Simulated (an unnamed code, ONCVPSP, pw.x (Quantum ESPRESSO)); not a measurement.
## From atom to crystal: ONCV potential for molybdenum

| Item | Value |
| --- | --- |
| Element | molybdenum (Mo) |
| Generator | ONCVPSP 4.0.1.1 (patched build) |
| Type | optimised norm-conserving Vanderbilt (ONCV) |
| Functional | LDA (Perdew-Wang 92) |
| Relativity | scalar-relativistic |
| Frozen core | [Ar] 3d10 |
| Valence charge | 14 |
| Reference configuration | 4s2 4p6 4d5 5s1 |
| Partial waves | 4s+5s: rc 1.90 bohr, ncon 3, nbas 6, qcut 7 1/bohr, 2 projectors; 4p: rc 1.45 bohr, ncon 5, nbas 10, qcut 8.2 1/bohr, 2 projectors, debl 1.8 Ha; 4d: rc 2.15 bohr, ncon 4, nbas 9, qcut 8.2 1/bohr, 2 projectors, debl 2.5 Ha |
| Local potential | polynomial inside 1.35 bohr (lpopt 4, dvloc0 6 Ha) |
| Core correction | Teter function, fcfact 5, rcfact 1.75 |

Atomic tests: cutoffs needed: 27 Ha and 33 Ha (the cutoffs (Ha) at which the residual kinetic energy of the hardest occupied pseudo-wave falls to 1 and 0.1 mHa per electron); ghost test: no bound ghost flagged; no localised positive-energy state flagged; largest excitation error: -6.5 meV (all-electron minus pseudo) for 4s2 4p6 4d3 5s0, out of 4 test configurations.

Crystal test: bcc Mo in pw.x 7.5, no spin, 15³ k-points, Fermi–Dirac smearing 0.01 Ry, cutoffs 80/320 Ry. The reference is all-electron LAPW (unnamed code) with the same functional, mesh and smearing; V0 and B0 come from Birch–Murnaghan fits to the pressures at five volumes. Errors are pseudo minus all-electron; Δ is the rms difference of the E(V) curves that follow from these fits, minima aligned, over ±6 % about the mean V0. Mesh and smearing are coarse, so the numbers serve the comparison and aren't converged zero-temperature values; the lattice is a test structure that the element need not adopt.

```csv
V (Å³/atom),P all-electron (GPa),P pseudo (GPa)
14.314,16.92,18.28
14.690,8.05,9.25
15.067,0.24,1.30
15.444,-6.63,-5.69
15.820,-12.67,-11.83
```

All-electron: a0 = 3.113 Å (V0 = 15.08 Å³/atom), B0 = 291.6 GPa.

Pseudopotential: mean pressure error (GPa): +1.08; a0 (Å): 3.116; a0 error (%): +0.12; B0 error (%): +0.3; Δ (meV/atom): 3.5.

Problem. At the middle volume, how do free energy and pressure move when the wave cutoff is lowered (ecutrho kept at four times it)?

Solution.

```csv
cutoff (Ry),shift of F (meV/atom),shift of P (GPa)
36,+2233.9,-58.98
48,+470.3,-25.35
64,+13.8,-1.94
```

Input at the middle volume:

```
&control
  calculation='scf', prefix='x', pseudo_dir='./', outdir='./tmp', tstress=.true., disk_io='none'
/
&system
  ibrav=0, nat=1, ntyp=1, ecutwfc=80, ecutrho=320, nbnd=15,
  occupations='smearing', smearing='fd', degauss=0.01
/
&electrons
  conv_thr=1e-09, mixing_beta=0.4, electron_maxstep=70
/
ATOMIC_SPECIES
Mo 1.0 Mo.UPF
CELL_PARAMETERS angstrom
  -1.55592598 1.55592598 1.55592598
  1.55592598 -1.55592598 1.55592598
  1.55592598 1.55592598 -1.55592598
ATOMIC_POSITIONS crystal
Mo 0.0000 0.0000 0.0000
K_POINTS automatic
15 15 15 0 0 0
```

```bash
pw.x < Mo.scf.in > Mo.scf.out
```

Lines of the output:

```
Message from routine setup:
     using ibrav=0 with symmetry is DISCOURAGED, use correct ibrav instead
     lattice parameter (alat)  =       5.0927  a.u.
     unit-cell volume          =     101.6772 (a.u.)^3
     number of electrons       =        14.00
     number of Kohn-Sham states=           15
     kinetic-energy cutoff     =      80.0000  Ry
     charge density cutoff     =     320.0000  Ry
     scf convergence threshold =      1.0E-09
     Exchange-correlation= SLA  PW   NOGX NOGC
     number of k points=   120  Fermi-Dirac smearing, width (Ry)=  0.0100
     iteration #  1     ecut=    80.00 Ry     beta= 0.40
     total energy              =    -154.94205188 Ry
     estimated scf accuracy    <       0.11726749 Ry
     iteration #  2     ecut=    80.00 Ry     beta= 0.40
     total energy              =    -154.94872296 Ry
     estimated scf accuracy    <       0.01096970 Ry
     iteration #  3     ecut=    80.00 Ry     beta= 0.40
     total energy              =    -154.94988859 Ry
     estimated scf accuracy    <       0.00083708 Ry
     iteration #  4     ecut=    80.00 Ry     beta= 0.40
     total energy              =    -154.94994189 Ry
     estimated scf accuracy    <       0.00003000 Ry
     iteration #  5     ecut=    80.00 Ry     beta= 0.40
     total energy              =    -154.94994641 Ry
     estimated scf accuracy    <       0.00000092 Ry
     iteration #  6     ecut=    80.00 Ry     beta= 0.40
     total energy              =    -154.94994659 Ry
     estimated scf accuracy    <          9.1E-09 Ry
     iteration #  7     ecut=    80.00 Ry     beta= 0.40
     total energy              =    -154.94994658 Ry
     estimated scf accuracy    <       0.00000001 Ry
     iteration #  8     ecut=    80.00 Ry     beta= 0.40
     the Fermi energy is    21.9302 ev
!    total energy              =    -154.94994659 Ry
     estimated scf accuracy    <          4.9E-11 Ry
     smearing contrib. (-TS)   =      -0.00305160 Ry
     The total energy is F=E-TS. E is the sum of the following terms:
     one-electron contribution =     -13.93327685 Ry
     hartree contribution      =      17.43989697 Ry
     xc contribution           =     -37.15703682 Ry
     ewald contribution        =    -121.29647829 Ry
     convergence has been achieved in   8 iterations
          total   stress  (Ry/bohr**3)                   (kbar)     P=       13.03
     Message from routine punch:
     Nothing written, as per user request (disk_io='none')
```

The run at the middle volume (120 k-points, 8 iterations) took about 16 s on one core of a shared host (Intel(R) Xeon(R) 6975P-C, 192 threads, 756 GiB, load 103).
